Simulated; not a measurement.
**CaO: a single-point run**

Wanted: a converged single-point run for CaO, and a check of what comes out. The structure is shown as the input types it. The cell is built on a prototype (CsCl type) and needn't be the phase found in nature.

Program: an electronic-structure code. Level of theory: density functional or hybrid calculation with the settings of its input, plane waves (as first typed). These are calculated values, not measurements.

5 further runs of the same task are left out: 1 for a known fault of the program, 4 that didn't finish.

## (1) The starting structure

Symmetry: Pm-3m, No. 221, cubic system. Conventional cell: a = 2.903 Å, b = 2.903 Å, c = 2.903 Å, α = 90.00°, β = 90.00°, γ = 90.00°. Around Ca (site symmetry m-3m) lie 8 O at 2.51 Å. O (site symmetry m-3m) has 8 Ca at 2.51 Å as nearest neighbours.

Coordinates:

```xyz
2
Lattice="2.9032 0.0000 0.0000 0.0000 2.9032 0.0000 0.0000 0.0000 2.9032" Properties=species:S:1:pos:R:3 pbc="T T T"
Ca    0.0000    0.0000    0.0000
O     1.4516    1.4516    1.4516
```

## (2) The run

File input.yaml:

```yaml
crystal:
  lattice:
    - [2.9032089648, 0.0, 0.0]
    - [0.0, 2.9032089648, 0.0]
    - [0.0, 0.0, 2.9032089648]
  atoms:
    - { symbol: Ca, position: [0.0, 0.0, 0.0] }
    - { symbol: O, position: [0.5, 0.5, 0.5] }
kpoints:
  mp_grid: { grid: [4, 4, 4] }
hamiltonian:
  xc: hse06
scf:
  occupations: { method: gaussian, width: 1.5 }
  n_extra_bands: 4
output:
  forces: true
  stress: true
  eigenvalues: true
```

Command:

```console
$ dft run input.yaml --threads 4 --pin off --max-ram 3686MiB --backend cpu --events-out ev --progress --plain --runs-dir out
```

Q: Will this input give a usable result? If not, why, and what should change?

The program finished normally, with warnings (stress exchange threshold loose, stress scf threshold loose). Its log warns: «output.stress: scf.convergence.dr2_threshold = 1e-7 eV (the SCF's general default) is looser than the 2e-10 eV advised for a printed stress (1e-10 eV for each atom of the ...»

In the input, scf.occupations.method is gaussian; scf.occupations.width is 1.5. A smearing this wide moves electrons out of filled levels into empty ones.

Run again and compare: delete scf.occupations.width (the default then holds) and set scf.occupations.method to fixed.

Run times: of two timed runs behind this (inputs of 2 atoms), the shorter took 2.3 s of wall time and the longer 2.4 s, on 4 threads of Arm Neoverse V1. Of these: HSE06 single point, 2.3 s. The hosts were shared, and the program was a development build.
